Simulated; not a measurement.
**Structures of BaLi$_{2}$Pd: which is lowest?**

Plane-wave DFT with scalar-relativistic PAW potentials, cutoff 420 eV, Γ-centred meshes chosen by cell and gap, Gaussian smearing with energies taken to zero width. Every cell was relaxed (cell and atoms) in a run of its own, within the symmetry of its start. Functional: PBE.

Relaxed structures (starts from databases or built by putting these elements on another compound's sites):
A. P6_3/mmc, 8 atoms in the computed cell, a = 4.528 Å, c = 11.526 Å; sites (symmetry × multiplicity) Ba -6m2 × 2, Li 3m. × 4, Pd -3m. × 2; start: built
B. R-3m, 4 atoms in the computed cell, a = 4.535 Å, c = 17.247 Å; sites (symmetry × multiplicity) Ba -3m × 3, Li 3m × 6, Pd -3m × 3; start: built

Task: Rank them by energy. Could pressure change the order?

Result:
| structure | group | E − E(lowest) (meV/atom) | V (Å³/atom) | gap on mesh (eV) |
| --- | --- | --- | --- | --- |
| A | P6_3/mmc | 0.0 | 25.58 | 0.00 |
| B | R-3m | 5.5 | 25.60 | 0.00 |

A is lowest, 5 meV/atom under B. The two lowest differ in volume by under 3 %, too little for a first-order estimate of what pressure does to that pair (other pairs aren't weighed here); with rigid cells even 3 % in favour of the higher one would need about 1 GPa. Other structures may lie lower than all of these, and vibrations aren't counted.

Spin-orbit coupling is left out, which matters for the bands of heavy elements.

Of two timed runs behind this (PBE cell relaxation; inputs of 4 to 8 atoms), the shorter took 74 s of wall time and the longer 2.6 min, on one thread of Arm Neoverse V1 or Arm Neoverse V2. Launch command: `dft run input.yaml --threads 1 --pin off --max-ram 2560MiB --backend cpu --events-out ev --progress --plain --runs-dir out`. The hosts were shared, so the times are rough. The program was a development build.
